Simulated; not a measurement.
## Ga4Bi3Sb (ordering on zincblende): the band gap by level of theory

All numbers come from an electronic-structure code. Values at 0 K without nuclear motion; no magnetic order is allowed, and the phase may be a hypothetical one.

The cell is an ordered 8-atom cell of Ga4Bi3Sb on the zincblende lattice (P-43m); cell and atoms were relaxed with r2SCAN. It is cubic, P-43m (No. 215); conventional cell a = 6.300 Å, 31.26 Å³ an atom. Sb is surrounded by 4 Ga at 2.69 Å; Ga is surrounded by 1 Sb at 2.69 Å and 3 Bi at 2.74 Å; Bi is surrounded by 4 Ga at 2.74 Å.

```cif
data_structure
_symmetry_space_group_name_H-M 'P 1'
_symmetry_Int_Tables_number 1
_cell_length_a 6.3001
_cell_length_b 6.3001
_cell_length_c 6.3001
_cell_angle_alpha 90.000
_cell_angle_beta 90.000
_cell_angle_gamma 90.000
_cell_volume 250.06
loop_
_atom_site_label
_atom_site_type_symbol
_atom_site_fract_x
_atom_site_fract_y
_atom_site_fract_z
_atom_site_occupancy
Sb1 Sb 0.00000 0.00000 0.00000 1
Ga1 Ga 0.75386 0.75386 0.75386 1
Bi1 Bi 0.50000 0.50000 0.00000 1
Ga2 Ga 0.24614 0.24614 0.75386 1
Bi2 Bi 0.50000 0.00000 0.50000 1
Ga3 Ga 0.24614 0.75386 0.24614 1
Bi3 Bi 0.00000 0.50000 0.50000 1
Ga4 Ga 0.75386 0.24614 0.24614 1
```

Relaxed lattice by functional, symmetry kept:

| functional | k mesh | a (Å) | volume (Å³/atom) |
| --- | --- | --- | --- |
| PBE | 4×4×4 | 6.393 | 32.66 |
| r2SCAN | 4×4×4 | 6.300 | 31.26 |

Band edges at fixed r2SCAN geometry:
```json
{"level": "PBE", "k mesh": "4×4×4", "gap (eV)": "none (overlap 0.30)", "kind": "–", "edges": "–", "least direct gap (eV)": "–"}
{"level": "PBE+SOC", "k mesh": "4×4×4", "gap (eV)": "none (overlap 0.76)", "kind": "–", "edges": "–", "least direct gap (eV)": "–"}
{"level": "r2SCAN", "k mesh": "4×4×4", "gap (eV)": "none (overlap 0.08)", "kind": "–", "edges": "–", "least direct gap (eV)": "–"}
```
All runs use a smearing of 0.02 eV.
Wave cutoffs: 420 eV, 500 eV (r2SCAN).

With r2SCAN the bands overlap by 0.08 eV (counted from 1, band 56 peaks at Γ and band 57 bottoms out at R): no gap. PBE+SOC gives no gap: the lowest nominally empty band dips 0.76 eV below the top of the last filled one (its bottom at R, the top at Γ), so the cell is a metal or semimetal at this level.

No level opens a gap, but no hybrid is among them, and semilocal functionals can close a real gap.

Only the levels marked +SOC include spin-orbit coupling.

Time and hardware: 5 timed runs behind this (inputs of 8 atoms) took 6.1 to 50 s of wall time each (median 22 s), on 2 threads of AMD EPYC 7R13 (Zen 3), plus one NVIDIA H100 GPU for one of the runs. Of these: r2SCAN single point, 13 s on 2 threads; PBE band structure, 22 s on 2 threads; PBE relaxation, 31 s on 2 threads; r2SCAN relaxation, 50 s on 2 threads. Launch command of the longest: `dft run input.yaml --threads 2 --pin off --max-ram 29491MiB --backend cpu --events-out ev --progress --plain --runs-dir out`. This isn't a like-for-like benchmark. The hosts were shared, so the times are rough. The program was a development build.
